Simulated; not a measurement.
## Rutile alloy of SnO2 and TiO2 (18 of 24 Sn sites exchanged), 72 atoms

All numbers below come from DFT, PBEsol, PAW, plane waves.

Command (of this form; memory limits and the device number are left out):

```sh
dft run in.yaml --threads 7 --pin off --runs-dir r --events-out ev --progress --plain
```

The input less its lattice and atoms:

```yaml
kpoints:
  mp_grid: { grid: [1, 1, 1], shift: [0.5, 0.5, 0.5] }
hamiltonian:
  xc: pbesol
scf:
  occupations: { method: fermi_dirac, width: 0.01 }
relax:
  f_tol: 0.03
  max_steps: 80
  escape_saddle: false
  adjacent_minimum: "off"
  cell: { fix: [alpha, beta, gamma] }
output:
  forces: true
  eigenvalues: true
  populations: true
```

Start:

```
Sn Ti O
1.0
     9.27164    0.00000    0.00000
     0.00000    9.27164    0.00000
     0.00000    0.00000    9.02154
Sn Ti O
6 18 48
Direct
  0.00022 0.00274 0.99738
  0.00012 0.99795 0.66904
  0.49846 0.49634 0.99969
  0.24957 0.75013 0.16723
  0.74817 0.25140 0.83339
  0.74935 0.75154 0.83407
  0.99938 0.00164 0.33189
  0.99867 0.49855 0.00370
  0.00158 0.50390 0.33105
  0.00026 0.49737 0.66939
  0.50072 0.00270 0.00191
  0.49707 0.99834 0.33348
  0.49707 0.00344 0.66178
  0.50259 0.50017 0.33737
  0.49923 0.49737 0.66790
  0.24868 0.25345 0.16326
  0.24972 0.24780 0.50111
  0.24810 0.25080 0.83365
  0.25118 0.74689 0.50165
  0.25223 0.74941 0.82891
  0.74773 0.25144 0.16618
  0.75123 0.25295 0.50196
  0.74770 0.75288 0.16453
  0.75110 0.75273 0.49816
  0.15151 0.15441 0.99882
  0.15218 0.15463 0.33305
  0.15060 0.15362 0.66533
  0.15339 0.65052 0.99509
  0.15234 0.65289 0.33171
  0.14861 0.65477 0.66680
  0.65538 0.15152 0.99875
  0.65223 0.15199 0.33380
  0.65542 0.15458 0.66102
  0.65276 0.65168 0.99771
  0.65036 0.65379 0.33579
  0.65348 0.65081 0.66522
  0.34531 0.34679 0.00090
  0.34607 0.34521 0.33634
  0.34833 0.34367 0.66583
  0.34729 0.84547 0.00005
  0.34681 0.84934 0.33368
  0.34628 0.85027 0.66766
  0.85015 0.35068 0.00524
  0.84830 0.34831 0.33673
  0.85041 0.35059 0.66687
  0.84857 0.84689 0.00077
  0.84990 0.84503 0.33050
  0.84677 0.84522 0.66796
  0.09766 0.40137 0.16693
  0.09865 0.40087 0.49983
  0.09886 0.40594 0.82654
  0.09514 0.90604 0.16798
  0.10018 0.90555 0.50275
  0.09368 0.90242 0.83468
  0.59572 0.40536 0.16636
  0.59798 0.40148 0.50126
  0.60008 0.40321 0.83315
  0.59894 0.90134 0.16590
  0.59492 0.90287 0.50003
  0.59382 0.90252 0.83340
  0.40165 0.09786 0.16447
  0.39969 0.09857 0.50127
  0.40086 0.10125 0.82854
  0.39996 0.59752 0.16784
  0.40314 0.59963 0.49867
  0.40389 0.59524 0.83518
  0.90352 0.09827 0.16755
  0.90355 0.09813 0.50089
  0.90293 0.09836 0.83515
  0.90369 0.59655 0.16813
  0.90356 0.59740 0.49874
  0.90108 0.59551 0.83656
```

Steps:

```tsv
step	energy less the first (eV)	largest force component (eV/Å)	pressure (GPa)
start	0.000	2.379	1.86
1	-2.596	0.690	-0.60
2	-2.948	0.349	0.03
3	-2.940	0.308	0.26
4	-2.977	0.184	-0.12
5	-2.990	0.049	-0.03
6	-2.992	0.014	0.02
7	-3.009	0.014	0.07
8	-3.007	0.006	-0.02
```

End:

```xyz
72
Lattice="9.3040 0.0000 0.0000 0.0000 9.3108 0.0000 0.0000 0.0000 9.0119" Properties=species:S:1:pos:R:3 pbc="T T T"
Sn    0.0004    0.0031    0.0388
Sn    0.0314    9.2958    5.9627
Sn    4.6377    4.6526    0.0085
Sn    2.3283    6.9762    1.5141
Sn    6.9553    2.3500    7.5089
Sn    6.9582    6.9689    7.4982
Ti    0.0374    0.1237    3.0133
Ti    9.2502    4.7160    0.0591
Ti    0.0588    4.6731    3.0076
Ti    0.0378    4.5280    6.0234
Ti    4.5527    0.0935    8.9639
Ti    4.5813    9.2867    3.0024
Ti    4.7500    9.3028    5.9309
Ti    4.6472    4.6196    3.0624
Ti    4.6557    4.7285    5.9328
Ti    2.2899    2.3550    1.5081
Ti    2.4105    2.3525    4.5138
Ti    2.3322    2.3578    7.4785
Ti    2.2963    6.9964    4.5827
Ti    2.3444    6.9694    7.4566
Ti    6.9437    2.3521    1.5572
Ti    6.9653    2.3390    4.4158
Ti    6.8653    7.1042    1.5856
Ti    7.0909    6.8846    4.4186
O     1.4496    1.4688    0.0057
O     1.4188    1.4561    3.0119
O     1.4818    1.4468    6.0006
O     1.4237    6.0211    8.9339
O     1.4009    6.0257    3.0999
O     1.4201    6.0792    5.9902
O     6.0190    1.4199    0.0971
O     6.0563    1.4363    3.0187
O     6.0469    1.4070    5.9083
O     6.0703    6.0904    0.0955
O     6.0767    6.0596    3.0065
O     6.0272    6.0621    5.8990
O     3.1908    3.2095    0.0080
O     3.2467    3.2159    3.0072
O     3.2229    3.2447    6.0021
O     3.2611    7.9080    8.9348
O     3.2797    7.9045    3.0966
O     3.2032    7.8969    5.9909
O     7.9044    3.2513    0.0987
O     7.8649    3.2519    3.0169
O     7.9306    3.2357    5.9089
O     7.8571    7.8719    0.0957
O     7.8573    7.8867    3.0102
O     7.8810    7.8546    5.9071
O     0.9282    3.7495    1.5288
O     0.9287    3.7393    4.5096
O     0.9044    3.7171    7.4788
O     0.9100    8.4186    1.6125
O     0.9493    8.3753    4.3908
O     0.9375    8.3353    7.5150
O     5.5682    3.7177    1.6012
O     5.5441    3.7491    4.5071
O     5.5498    3.7944    7.4162
O     5.5230    8.4129    1.5394
O     5.5308    8.4278    4.5030
O     5.5238    8.4766    7.4876
O     3.7022    0.8854    1.5112
O     3.7371    0.9288    4.4970
O     3.7560    0.9519    7.5175
O     3.7451    5.5355    1.6101
O     3.7352    5.5460    4.4846
O     3.7365    5.5981    7.4170
O     8.3660    0.9464    1.6074
O     8.3724    0.9434    4.4180
O     8.3629    0.8939    7.4963
O     8.4623    5.5542    1.5195
O     8.4025    5.5381    4.4912
O     8.4147    5.4792    7.5089
```

The run converged.

Time: 64 s of wall time on 7 threads of a Neoverse-V2 processor, on a host shared with other runs; peak host memory 1.9 GiB.

(1) How much energy did the relaxation gain, and which atom moved most?

Results:

(1) 3.01 eV in 8 steps, from a start with small random displacements; atom 24 (Ti) moved 0.18 Å, the median atom 0.07 Å (drift of the whole cell removed).
